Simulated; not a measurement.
Input

```yaml
crystal:
  lattice:
    - [4.9014828167, 0.0, 0.0]
    - [-2.4507414084, 4.2448086355, 0.0]
    - [0.0, 0.0, 2.8543242207]
  atoms:
    - { symbol: As, position: [1.0, 0.0, 0.0] }
    - { symbol: As, position: [0.3333333333, 0.6666666667, 0.5] }
    - { symbol: As, position: [0.6666666667, 0.3333333333, 0.5] }
hamiltonian:
  xc: pbesol
  pseudopotentials:
    kind: paw
    paw:
      As: "pseudopotentials/As.paw"
basis:
  ecutwfc: 420
  fft_grid_basis: typed
kpoints:
  mp_grid: { grid: [9, 9, 13], shift: [0, 0, 0] }
magnetization:
  spin_polarized: false
scf:
  occupations: { method: fermi_dirac, width: 0.1 }
  lower_state_search: "off"
output:
  stress: true
```

Terminal output

```
Warning: the record states the generating functional pbe (its physics header spells it `PBE`), which answers neither for hamiltonian.xc's functional nor for the pbesol family's — results may be inconsistent (PPs are generated against a specific XC)
Engine: dft, aarch64-unknown-linux-gnu
Pseudopotentials: kind: paw
Pseudopotential: As, paw, valence charge 15, recommended cutoff 420 eV (normal) 
Functional definition: PBEsol
  exchange = pbesol_x
  correlation = pbesol_c
Crystal: 3 atoms, lattice volume = 59.387 Å³
Basis set: ecut = 420 eV, 1155 PW (Γ)
Bands: 27, of which v1, the nominal top of the filled ones, is band 23 counted from 1 (22 counted from 0)
Symmetry: 24 space group operations
Space group: P6/mmm (ITA 191), of the structure as read, at distance tolerance 3.9e-5 Å
k-points: 84 of 1053
Non-local potential: As, projectors of the file, l = 0: 2, l = 1: 2, l = 2: 3, l = 3: 1
PAW form: soft (Blöchl's): semilocal exchange-correlation on the pseudo side does not see the compensation charge
PAW frozen core: As, regenerated for the run's functional, and the local potential with it (the file was generated under x = pbe(κ = 0.804, μ = 0.2195149727645171), c = pbe(β = 0.06672455060314922))
PAW one-centre angular grid: As, 590 points (default); XC on 64 Gauss nodes
Initial density: superposition of atomic densities (neutral atoms: chi_scale 0, normalization atom), corrected by the library's trained network
Initial wavefunctions: pseudopotential atomic-orbital guess
Functional: x = pbesol(κ = 0.804, μ = 0.12345679012345678), c = pbesol(β = 0.046)
SCF iter   1: F=—  HF=-14437.841403 eV  |F-HF|=—  |Δ(HF+E_count)|=         —  Δρ=1.94e-3  dr2=3.07e-3  ethr=1.77e-3  ⟨swp⟩=5.3  Hψ=8338  notcnv=0
SCF iter   2: F=—  HF=-14437.840179 eV  |F-HF|=—  |Δ(HF+E_count)|=   1.22e-3  Δρ=1.04e-3  dr2=6.44e-4  ethr=6.81e-6  ⟨swp⟩=2.0  Hψ=4546  notcnv=0
SCF iter   3: F=—  HF=-14437.840243 eV  |F-HF|=—  |Δ(HF+E_count)|=   6.36e-5  Δρ=4.84e-4  dr2=1.22e-4  ethr=1.43e-6  ⟨swp⟩=1.2  Hψ=2282  notcnv=0
SCF iter   4: F=—  HF=-14437.840269 eV  |F-HF|=—  |Δ(HF+E_count)|=   2.64e-5  Δρ=1.09e-4  dr2=6.74e-6  ethr=2.70e-7  ⟨swp⟩=2.0  Hψ=2591  notcnv=0
SCF iter   5: F=—  HF=-14437.840269 eV  |F-HF|=—  |Δ(HF+E_count)|=   1.18e-7  Δρ=2.91e-5  dr2=6.75e-7  ethr=1.50e-8  ⟨swp⟩=2.0  Hψ=3247  notcnv=0
SCF iter   6: F=—  HF=-14437.840269 eV  |F-HF|=—  |Δ(HF+E_count)|=   5.19e-7  Δρ=1.41e-5  dr2=1.25e-7  ethr=2.22e-10  ⟨swp⟩=4.1  Hψ=7795  notcnv=0
SCF iter   7: F=-14437.840269 eV  HF=-14437.840269 eV  |F-HF|=1.32e-9  |Δ(HF+E_count)|=   2.33e-8  Δρ=2.33e-6  dr2=4.10e-9  ethr=2.22e-10  ⟨swp⟩=3.9  Hψ=6450  notcnv=0
SCF 1 converged in 7 iterations: F = -14437.840269 eV  dr2 = 4.10e-9
SCF converged after 7 iterations
Free energy (F): -14437.840269 eV
Harris-Foulkes:  -14437.840269 eV  (|F-HF|=1.32e-9)
Internal energy: -14437.779106 eV  (E = F + TS)
E sigma→0 (E₀):  -14437.809687 eV
Entropy (-TS):   -0.061163 eV (-20.388 meV/atom)
Fermi energy:    11.624102 eV
--- Per-component energies (eV) ---
  E_band       = -650.132872
  E_kinetic    = 304.286060
  E_local      = -4484.105147  (includes V_loc(G=0)·N_el)
  E_nonlocal   = -2006.259830
  E_hartree    = 2537.045943
  E_xc         = -235.232535
  E_vxc        = -236.386806  (∫ρ·V_xc dr)
  E_paw        = -5375.783164  (= ΣΔE_a)
  E_vpaw       = 698.240262  (= ΣTr[D̂ρ^β])
  E_aug_tail   = 0.000028  (compensation charges beyond the density's cutoff)
  E_ewald      = -5180.629747
  E_core_change = 2.899286  (= ΣΔE_core)
  E_smearing   = -0.061163  (= −TS)
  E_closure    = -0.000000  (closes the sum)
  Σ components = -14437.840269   (vs F -14437.840269, Δ=0.00e0)
--- Stress (GPa, compression-positive) ---
       -6.053543       0.000000       0.000000
        0.000000      -6.053543       0.000000
        0.000000       0.000000      -4.904852
  P = ⅓ Tr σ = -5.6706 GPa (-56.706 kbar)
```

The PBEsol equation of state behind this (3 atoms in its input) needed 5.9 s on 2 threads (processor not recorded). The program was a development build.
